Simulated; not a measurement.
Input

```yaml
crystal:
  lattice:
    - [0.0, 2.7082278367, 2.7082278367]
    - [2.7082278367, 0.0, 2.7082278367]
    - [2.7082278367, 2.7082278367, 0.0]
  atoms:
    - { symbol: Pd, position: [0.125, 0.125, 0.125] }
    - { symbol: Pd, position: [0.875, 0.875, 0.875] }
hamiltonian:
  xc: pbesol
  pseudopotentials:
    kind: paw
    paw:
      Pd: "pseudopotentials/Pd.paw"
basis:
  ecutwfc: 420
  fft_grid_basis: typed
kpoints:
  mp_grid: { grid: [10, 10, 10], shift: [0, 0, 0] }
magnetization:
  spin_polarized: false
scf:
  occupations: { method: fermi_dirac, width: 0.1 }
relax:
  max_steps: 60
  f_tol: 0.01
  cell: {}
```

Output

```
Warning: the record states the generating functional pbe (its physics header spells it `PBE`), which answers neither for hamiltonian.xc's functional nor for the pbesol family's — results may be inconsistent (PPs are generated against a specific XC)
Engine: dft, aarch64-unknown-linux-gnu
Pseudopotentials: kind: paw
Pseudopotential: Pd, paw, valence charge 18, recommended cutoff 420 eV (normal) 
Functional definition: PBEsol
  exchange = pbesol_x
  correlation = pbesol_c
Crystal: 2 atoms, lattice volume = 39.727 Å³
Basis set: ecut = 420 eV, 749 PW (Γ), exchange–correlation on 54×54×54 points (8 copies of the dense FFT grid, shifted against one another)
Bands: 22, of which v1, the nominal top of the filled ones, is band 18 counted from 1 (17 counted from 0)
Symmetry: 48 space group operations
Space group: Fd-3m (ITA 227), of the structure as read, at distance tolerance 3.4e-5 Å
k-points: 47 of 1000
Non-local potential: Pd, projectors of the file, l = 0: 2, l = 1: 2, l = 2: 2, l = 3: 1
PAW form: soft (Blöchl's): semilocal exchange-correlation on the pseudo side does not see the compensation charge
PAW frozen core: Pd, regenerated for the run's functional, and the local potential with it (the file was generated under x = pbe(κ = 0.804, μ = 0.2195149727645171), c = pbe(β = 0.06672455060314922))
PAW one-centre angular grid: Pd, 590 points (default); XC on 64 Gauss nodes
Initial density: superposition of atomic densities (neutral atoms: chi_scale 0, normalization atom), corrected by the library's trained network
Initial wavefunctions: pseudopotential atomic-orbital guess
Functional: x = pbesol(κ = 0.804, μ = 0.12345679012345678), c = pbesol(β = 0.046)
SCF iter   1: F=—  HF=-13810.390472 eV  |F-HF|=—  |Δ(HF+E_count)|=         —  Δρ=1.38e-2  dr2=4.77e-2  ethr=1.77e-3  ⟨swp⟩=5.3  Hψ=4619  notcnv=0
SCF iter   2: F=—  HF=-13810.384894 eV  |F-HF|=—  |Δ(HF+E_count)|=   5.58e-3  Δρ=8.53e-3  dr2=2.17e-2  ethr=1.32e-4  ⟨swp⟩=2.0  Hψ=2070  notcnv=0
SCF iter   3: F=—  HF=-13810.379884 eV  |F-HF|=—  |Δ(HF+E_count)|=   5.01e-3  Δρ=1.44e-3  dr2=9.10e-4  ethr=6.02e-5  ⟨swp⟩=2.2  Hψ=1661  notcnv=0
SCF iter   4: F=—  HF=-13810.379704 eV  |F-HF|=—  |Δ(HF+E_count)|=   1.80e-4  Δρ=2.40e-4  dr2=3.45e-5  ethr=2.53e-6  ⟨swp⟩=2.5  Hψ=1513  notcnv=0
SCF iter   5: F=—  HF=-13810.379705 eV  |F-HF|=—  |Δ(HF+E_count)|=   2.46e-7  Δρ=1.81e-5  dr2=9.43e-8  ethr=9.59e-8  ⟨swp⟩=2.0  Hψ=1464  notcnv=0
SCF iter   6: F=-13810.379705 eV  HF=-13810.379705 eV  |F-HF|=1.20e-10  |Δ(HF+E_count)|=   5.67e-8  Δρ=2.57e-6  dr2=1.59e-9  ethr=2.62e-10  ⟨swp⟩=1.9  Hψ=3704  notcnv=0
SCF 1 converged in 6 iterations: F = -13810.379705 eV  dr2 = 1.59e-9
relax step   1: F+E_penalty+E_count = -13810.37970470 eV  Δ(F+E_penalty+E_count) = +0.000e0 eV  max|allowed force component| = 2.313e-17 eV/Å  Δτ_max = 0.0000 Å  P = +18.300 GPa  Ω = 39.727 Å³  (6 SCF iters, dr2 threshold 1.00e-7 eV, accepted)
Crystal: 2 atoms, lattice volume = 45.747 Å³
...
SCF 6 converged in 5 iterations: F = -13810.687864 eV  dr2 = 1.94e-9
relax step   6: F+E_penalty+E_count = -13810.68786375 eV  Δ(F+E_penalty+E_count) = -3.823e-6 eV  max|allowed force component| = 9.946e-17 eV/Å  Δτ_max = 0.0000 Å  P = +0.004 GPa  Ω = 46.019 Å³  energy of the carried Pulay correction = -1.038e-5 eV  (5 SCF iters, dr2 threshold 2.07e-8 eV, accepted)
iter 1 solved again at ethr=7.60e-8 eV; its pass at ethr=3.10e-3 eV (dr2=2.74e-5 eV) is discarded
SCF iter   1: F=—  HF=-13810.687878 eV  |F-HF|=—  |Δ(HF+E_count)|=         —  Δρ=2.61e-6  dr2=2.18e-9  ethr=7.60e-8  ⟨swp⟩=2.8  Hψ=6941  notcnv=0
eigensolver tolerance schedule: the retry pair's looser diagonalisation over-reported the residual by 12554.86 of it (diagonalisation noise at 0.44 of the residual, at the tolerance the schedule requests for it); recorded, not acted on — ethr = c·dr2/N_el stays at c = 1.0e-1
SCF iter   2: F=—  HF=-13810.687877 eV  |F-HF|=—  |Δ(HF+E_count)|=   5.59e-7  Δρ=1.63e-6  dr2=9.24e-10  ethr=6.05e-12  ⟨swp⟩=3.0  Hψ=2175  notcnv=0
SCF iter   3: F=—  HF=-13810.687877 eV  |F-HF|=—  |Δ(HF+E_count)|=  1.93e-10  Δρ=4.00e-7  dr2=8.22e-11  ethr=2.57e-12  ⟨swp⟩=2.3  Hψ=1685  notcnv=0
SCF iter   4: F=-13810.687877 eV  HF=-13810.687877 eV  |F-HF|=1.82e-12  |Δ(HF+E_count)|=  1.27e-11  Δρ=8.26e-8  dr2=3.97e-12  ethr=1.00e-12  ⟨swp⟩=5.0  Hψ=4327  notcnv=0
SCF 7 converged in 4 iterations: F = -13810.687877 eV  dr2 = 3.97e-12
relax step   7: F+E_penalty+E_count = -13810.68787705 eV  Δ(F+E_penalty+E_count) = -1.330e-5 eV  max|allowed force component| = 9.021e-17 eV/Å  Δτ_max = 0.0000 Å  P = +0.003 GPa  Ω = 46.019 Å³  stress off target by 2.93e-3 GPa  SCF on the basis re-selected at this cell (its energy is not comparable with the rows above)  (4 SCF iters)
basis re-selected at this cell: Δ(F+E_penalty+E_count) = -1.330e-5 eV, ΔP = -0.001 GPa vs the last step (what re-selecting the basis moved, of the pressure what is left beyond the Pulay correction that the steps carried, after the strain that the cell walked since its last selection, with what the two solves' SCF thresholds leave and, on support functions, any second-order correction that the steps lacked; it is no measure of the basis error at this ecutwfc). This SCF's stress stands 2.93e-3 GPa from its target on what of the cell is left free (relax.cell.stress_tol is 5.00e-2 GPa) and its largest allowed force component is 9.02e-17 eV/Å (relax.f_tol is 1.00e-2 eV/Å): within both
SCF converged after 4 iterations
Free energy (F): -13810.687877 eV
Harris-Foulkes:  -13810.687877 eV  (|F-HF|=1.82e-12)
Internal energy: -13810.516692 eV  (E = F + TS)
E sigma→0 (E₀):  -13810.602284 eV
Entropy (-TS):   -0.171185 eV (-85.593 meV/atom)
Fermi energy:    10.821140 eV
--- Per-component energies (eV) ---
  E_band       = -592.242384
  E_kinetic    = 1027.277453
  E_local      = -5334.753020  (includes V_loc(G=0)·N_el)
  E_nonlocal   = 440.344007
  E_hartree    = 2177.469866
  E_xc         = -332.149272
  E_vxc        = -417.993462  (∫ρ·V_xc dr)
  E_paw        = -7371.293564  (= ΣΔE_a)
  E_vpaw       = -662.057302  (= ΣTr[D̂ρ^β])
  E_aug_tail   = 0.000387  (compensation charges beyond the density's cutoff)
  E_ewald      = -4418.017597
  E_core_change = 0.605048  (= ΣΔE_core)
  E_smearing   = -0.171185  (= −TS)
  E_closure    = 0.000000  (closes the sum)
  Σ components = -13810.687877   (vs F -13810.687877, Δ=0.00e0)
--- Forces (eV/Å), atoms counted from 1 ---
  atom   1  Pd    -0.00000000     0.00000000     0.00000000
  atom   2  Pd     0.00000000    -0.00000000    -0.00000000
  max |Σ_I F_I| component: 3.70e-17 eV/Å
--- Stress (GPa, compression-positive) ---
        0.002934      -0.000000      -0.000000
        0.000000       0.002934       0.000000
       -0.000000       0.000000       0.002934
  P = ⅓ Tr σ = 0.0029 GPa (0.029 kbar)
--- Relaxed structure (5 steps of the walk, 5 accepted, 2 SCFs on fresh bases) ---
  F+E_penalty+E_count = -13810.68787705 eV   max|allowed force component| = 9.021e-17 eV/Å   (the final SCF, on the basis selected at the relaxed cell)
  cell:  # Å, volume = 46.0193 Å³
    - [7.843688323138648e-33, 2.84426506302628, 2.84426506302628]
    - [2.84426506302628, -2.5110630299613574e-33, 2.84426506302628]
    - [2.84426506302628, 2.84426506302628, -2.5110630299613574e-33]
  atoms:
    - { symbol: Pd, position: [0.125, 0.125, 0.125] }
    - { symbol: Pd, position: [0.875, 0.875, 0.875] }
```

The PBEsol relaxation behind this (2 atoms in its input) took 7.1 s on 2 threads of Arm Neoverse V1. The host was shared with other jobs. The program was a development build.
